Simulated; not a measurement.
Single point with BLYP, no spin polarisation. Cutoff 420 eV, PAW datasets, 3×3×5 (shifted by 0, 0.5, 0 steps) k mesh, fermi-dirac filling (width 0.1 eV).

Computed maps in the lattice plane spanned by a (left to right, 6.66 Å, 20 points from zero) and c (bottom to top, 3.42 Å, 10 points from zero), 90° apart, at height 0.990 along b. The fields are smooth PAW ones with compensation charges, not the true ones near nuclei.

Valence density. Digits on a logarithmic scale: 0 up to 0.03 e/Å³, each further digit a factor of 1.6, 9 from 1.3 e/Å³ up:
```
55699999654444444455
66679997555665544556
77766555557999655667
67765444469999855677
16765444469999955675
57765444469999855676
77766555556898655677
76678986555555445566
55699999654444444555
55699999654444444444
```

ELF. Ten even steps from '0' (0.00) to '9' (0.95):
```
33148984233111344333
76313432331111134566
78731012323665214678
14874223216526403773
00775444116205403760
02774233216647414771
67741012322444124787
77422332231001234567
43148984133112344334
21159995133223444322
```

Q: The cell is Ti3Cr3SbP2. Which atoms lie within 0.2 Å of this plane, and where (fractions of a and c)?

A: Cr at (0.25, 0.99), Ti at (0.59, 0.51), P at (0.00, 0.49). The whole cell:
```yaml
crystal:
  lattice:
    - [6.66370, 0.00876, 0.00892]
    - [-3.32426, 5.80509, -0.00070]
    - [0.00459, 0.00223, 3.41555]
  atoms:
    - { symbol: Cr, position: [0.24948, 0.98966, 0.99463] }
    - { symbol: Cr, position: [0.73766, 0.72848, 0.00904] }
    - { symbol: Cr, position: [0.00662, 0.25427, 0.00605] }
    - { symbol: P, position: [0.32756, 0.65485, 0.00389] }
    - { symbol: Sb, position: [0.66580, 0.32415, 0.98783] }
    - { symbol: Ti, position: [0.59070, 0.99014, 0.51445] }
    - { symbol: Ti, position: [0.41064, 0.41102, 0.49309] }
    - { symbol: Ti, position: [0.99935, 0.59630, 0.51189] }
    - { symbol: P, position: [0.00391, 0.00036, 0.48553] }
```

Origin: a cell with a point defect, so it need not be a known compound. Caveats: no spin polarisation, so a magnetic state may lie lower; the k mesh is coarse if the cell is a metal; atoms or cell far from equilibrium.

Cost: the run behind this (9 atoms in its input) took 30 s (wall time) on 2 threads of Arm Neoverse N1, with a peak memory of 0.55 GiB. Command: `dft run input.yaml --threads 2 --pin off --max-ram 2560MiB --backend cpu --events-out ev --progress --plain --runs-dir out`. The host was shared with other jobs. The program was a development build.
